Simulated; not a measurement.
Theory: DFT PBE, scalar-relativistic, plane waves, PAW, and for the lanthanide a 4f-in-core norm-conserving potential. Settings: cutoff 690 eV, Γ-centred meshes spaced at most about 0.3 Å⁻¹, and about 0.25 Å⁻¹ or finer for metals (2π included), Gaussian smearing. No spin polarisation.

These are static total energies at zero pressure.

Question: Which of these relaxed structures of Ho4Pd is the lowest in energy?
A.

```
Ho Pd
1.0
    -3.37502    3.37502    3.37502
     3.37502   -3.37502    3.37502
     3.37502    3.37502   -3.37502
Ho Pd
4 1
Direct
  0.00000 0.00000 0.50000
  0.50000 0.00000 0.00000
  0.00000 0.50000 0.00000
  0.50000 0.50000 0.50000
  0.00000 0.00000 0.00000
```

B.

```
Ho Pd
1.0
     0.00000    4.41561    4.41561
     4.41561    0.00000    4.41561
     4.41561    4.41561    0.00000
Ho Pd
4 1
Cartesian
  5.5090 3.3223 3.3223
  3.3223 5.5090 3.3223
  3.3223 3.3223 5.5090
  5.5090 5.5090 5.5090
  2.2078 2.2078 2.2078
```

C.

```
Ho Pd
1.0
     5.42173    0.00000    0.00000
     0.00000    5.42173    0.00000
     0.00000    0.00000    5.42173
Ho Pd
4 1
Cartesian
  0.0000 2.7109 2.7109
  2.7109 2.7109 0.0000
  2.7109 0.0000 2.7109
  0.0000 0.0000 0.0000
  2.7109 2.7109 2.7109
```

Answer: C. The next of these, A, lies 180 meV/atom higher. Forms: C Pm-3m; A Im-3m; B F-43m. Counting all near atoms (those within 1.25 times the shortest distance at each site; a plus sign parts nearer from farther groups; a slash parts the counts of unlike sites): C has Ho 2/12+8, Pd 6; A has Ho 2+6, Pd 8; B has Ho 6+3, Pd 12. All come from invented guesses.

Cells relaxed within their symmetry can be saddle points. Some types were kept out of the candidates beforehand, so the set may lack a known form.

The lanthanide is trivalent by construction, without f bands, f moments or other valences.
